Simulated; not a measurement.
Elements on the sites of an ideal bcc lattice, at a guessed lattice constant:

```xyz
20
Lattice="-4.8689 4.8689 -1.6230 -4.8689 -1.6230 4.8689 1.6230 4.8689 4.8689" Properties=species:S:1:pos:R:3 pbc="T T T"
Al    0.0000    0.0000    0.0000
Al   -1.6230    1.6230    4.8689
Al   -8.1149    4.8689    4.8689
Al   -3.2460    3.2460    6.4919
Al   -4.8689    8.1149    4.8689
Mo   -4.8689    1.6230    1.6230
Mo   -1.6230    1.6230    1.6230
Mo   -6.4919    3.2460    3.2460
Mo   -4.8689    4.8689    1.6230
Mo   -4.8689    4.8689    4.8689
Mo   -6.4919    6.4919    6.4919
Ta   -3.2460    3.2460    0.0000
Ta   -3.2460    0.0000    3.2460
Ta   -4.8689    1.6230    4.8689
Ta   -3.2460    3.2460    3.2460
Ta   -1.6230    4.8689    1.6230
Ta    0.0000    3.2460    3.2460
Ta   -3.2460    6.4919    3.2460
Ta   -1.6230    4.8689    4.8689
Ta   -4.8689    4.8689    8.1149
```

Cell and atoms were relaxed without symmetry on coarser meshes and computed once more. These are results of DFT r2SCAN, scalar-relativistic, plane waves, PAW, not measurements.

Settings: cutoff 500 eV, Γ-centred mesh 5×5×5 on the computed 20-atom cell, Gaussian smearing of 0.10 eV; no spin polarisation.

The relaxation ran on 2×2×2 (shifted) k points with a smearing of 0.1 eV, from sites shaken by 0.02 Å.

Task: What does the relaxation give?

Result: A volume of 16.57 Å³/atom and no gap on the mesh. It lies 0.14 eV/atom below the elements' standard states (static lattices, no corrections for gases). The atoms leave their sites by 0.10 Å (root mean square) and 0.22 Å at most, and the cell stretches by up to 1.6 % at fixed volume.

```
CELL_PARAMETERS angstrom
-4.80682 4.79888 -1.63315
-4.76458 -1.56369 4.88054
1.58335 4.78216 4.90606
ATOMIC_POSITIONS crystal
Al 0.99783 0.00922 0.00673
Al 0.99720 0.49639 0.49774
Al 0.88608 0.90634 0.39611
Al 0.22734 0.68745 0.68535
Al 0.88324 0.40375 0.90870
Mo 0.49791 0.50602 0.99267
Mo 0.18422 0.20750 0.20636
Mo 0.70331 0.69431 0.19397
Mo 0.79415 0.30860 0.30078
Mo 0.61606 0.60409 0.60572
Mo 0.81716 0.79685 0.79703
Ta 0.59523 0.10836 0.10302
Ta 0.10506 0.59832 0.08895
Ta 0.29343 0.80834 0.29383
Ta 0.39362 0.40287 0.39939
Ta 0.49727 0.98938 0.50394
Ta 0.10216 0.08713 0.59950
Ta 0.70508 0.19932 0.69264
Ta 0.29337 0.29679 0.80862
Ta 0.40155 0.89959 0.90169
```

The final mesh leaves forces up to 0.33 eV/Å and stresses up to 0.5 GPa: the relaxation ran on a coarser mesh, so the cell's shape, its bonds and its energy belong partly to that mesh.

Spin-orbit coupling is left out, which matters for the bands of heavy elements.

Cost: 2 runs of about 31 core-minutes in all (earlier runs that led there not counted), on Arm Neoverse V2 (shared hosts).